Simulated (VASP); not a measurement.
# F₂: bond curve in the RPA

F₂, molecule in box, 2 atoms in the cell. PBE, RPA total energies; PAW potentials F_GW (PBE set).

## Input

INCAR.step1:
```
ISMEAR = 0 ; SIGMA = 0.01
EDIFF = 1E-8 ; PREC = Accurate
LASPH = T ; LREAL = F
LCHARG = F ; ENCUT = 500
GGA = PE ; LWAVE = T
ALGO = Normal
```

INCAR.step2:
```
ISMEAR = 0 ; SIGMA = 0.01
EDIFF = 1E-8 ; PREC = Accurate
LASPH = T ; LREAL = F
LCHARG = F ; ENCUT = 500
GGA = PE ; ALGO = Eigenval
NELM = 1 ; LWAVE = F
PRECFOCK = Fast ; LHFCALC = T
AEXX = 1.0 ; ALDAC = 0.0
AGGAC = 0.0 ; HFRCUT = -1
```

INCAR.step3:
```
ISMEAR = 0 ; SIGMA = 0.01
EDIFF = 1E-8 ; PREC = Accurate
LASPH = T ; LREAL = F
LCHARG = F ; ENCUT = 500
GGA = PE ; ALGO = ACFDT
NOMEGA = 8 ; LWAVE = F
PRECFOCK = Fast
```

KPOINTS:
```
k-points
0
Gamma
  1 1 1
```

POSCAR.step1:
```
F
1.0
    6.0000000000      0.0000000000      0.0000000000
    0.0000000000      6.0000000000      0.0000000000
    0.0000000000      0.0000000000      6.4000000000
F
2
Direct
    0.5000000000      0.5000000000      0.4054296875
    0.5000000000      0.5000000000      0.5945703125
```

POSCAR.step4:
```
F
1.0
    6.0000000000      0.0000000000      0.0000000000
    0.0000000000      6.0000000000      0.0000000000
    0.0000000000      0.0000000000      6.4000000000
F
2
Direct
    0.5000000000      0.5000000000      0.3989765625
    0.5000000000      0.5000000000      0.6010234375
```

POSCAR.step7:
```
F
1.0
    6.0000000000      0.0000000000      0.0000000000
    0.0000000000      6.0000000000      0.0000000000
    0.0000000000      0.0000000000      6.4000000000
F
2
Direct
    0.5000000000      0.5000000000      0.3925312500
    0.5000000000      0.5000000000      0.6074687500
```

POSCAR.step10:
```
F
1.0
    6.0000000000      0.0000000000      0.0000000000
    0.0000000000      6.0000000000      0.0000000000
    0.0000000000      0.0000000000      6.4000000000
F
2
Direct
    0.5000000000      0.5000000000      0.3860781250
    0.5000000000      0.5000000000      0.6139218750
```

POSCAR.step13:
```
F
1.0
    6.0000000000      0.0000000000      0.0000000000
    0.0000000000      6.0000000000      0.0000000000
    0.0000000000      0.0000000000      6.4000000000
F
2
Direct
    0.5000000000      0.5000000000      0.3774843750
    0.5000000000      0.5000000000      0.6225156250
```

POSCAR.step16:
```
F
1.0
    6.0000000000      0.0000000000      0.0000000000
    0.0000000000      6.0000000000      0.0000000000
    0.0000000000      0.0000000000      6.4000000000
F
2
Direct
    0.5000000000      0.5000000000      0.3602890625
    0.5000000000      0.5000000000      0.6397109375
```

Commands (each step's output is kept before the next begins):
```
cat potpaw_PBE.64/F_GW/POTCAR > POTCAR
cp INCAR.step1 INCAR
cp POSCAR.step1 POSCAR
mpirun -np 8 vasp_gam > vasp.out
cp INCAR.step2 INCAR
mpirun -np 8 vasp_gam > vasp.out
rm WAVECAR CHG
cp INCAR.step3 INCAR
mpirun -np 8 vasp_gam > vasp.out
rm WAVECAR CHG
cp INCAR.step1 INCAR
cp POSCAR.step4 POSCAR
mpirun -np 8 vasp_gam > vasp.out
cp INCAR.step2 INCAR
mpirun -np 8 vasp_gam > vasp.out
rm WAVECAR CHG
cp INCAR.step3 INCAR
mpirun -np 8 vasp_gam > vasp.out
rm WAVECAR CHG
cp INCAR.step1 INCAR
cp POSCAR.step7 POSCAR
mpirun -np 8 vasp_gam > vasp.out
cp INCAR.step2 INCAR
mpirun -np 8 vasp_gam > vasp.out
rm WAVECAR CHG
cp INCAR.step3 INCAR
mpirun -np 8 vasp_gam > vasp.out
rm WAVECAR CHG
cp INCAR.step1 INCAR
cp POSCAR.step10 POSCAR
mpirun -np 8 vasp_gam > vasp.out
cp INCAR.step2 INCAR
mpirun -np 8 vasp_gam > vasp.out
rm WAVECAR CHG
cp INCAR.step3 INCAR
mpirun -np 8 vasp_gam > vasp.out
rm WAVECAR CHG
cp INCAR.step1 INCAR
cp POSCAR.step13 POSCAR
mpirun -np 8 vasp_gam > vasp.out
cp INCAR.step2 INCAR
mpirun -np 8 vasp_gam > vasp.out
rm WAVECAR CHG
cp INCAR.step3 INCAR
mpirun -np 8 vasp_gam > vasp.out
rm WAVECAR CHG
cp INCAR.step1 INCAR
cp POSCAR.step16 POSCAR
mpirun -np 8 vasp_gam > vasp.out
cp INCAR.step2 INCAR
mpirun -np 8 vasp_gam > vasp.out
rm WAVECAR CHG
cp INCAR.step3 INCAR
mpirun -np 8 vasp_gam > vasp.out
```

## Result

- RPA: depth below the longest distance (meV/atom): 300
- PBE: depth below the longest distance (meV/atom): 586
- Exact exchange without correlation: depth below the longest distance (meV/atom): 1256

Energy from the last point (meV/atom) against distance:

| A, bond length | PBE | Exact exchange, no correlation | RPA |
|---|---|---|---|
| 1.21 | 15 | -982.1 | 457.6 |
| 1.293 | -403.1 | -1230 | 4 |
| 1.376 | -566.6 | -1232 | -208.8 |
| 1.458 | -572 | -1091 | -289.2 |
| 1.568 | -440.3 | -778.3 | -271.3 |
| 1.788 | 0 | 0 | 0 |

Distance at the minimum: RPA 1.49 Å, PBE 1.42 Å.

Limits: The box is 6 Å wide, so the molecule feels its copies and the curve isn't quite that of a free one.

VASP 6.6.1 took 804 s on 8 cores (Intel Xeon 6975P-C (Granite Rapids)), a shared host.
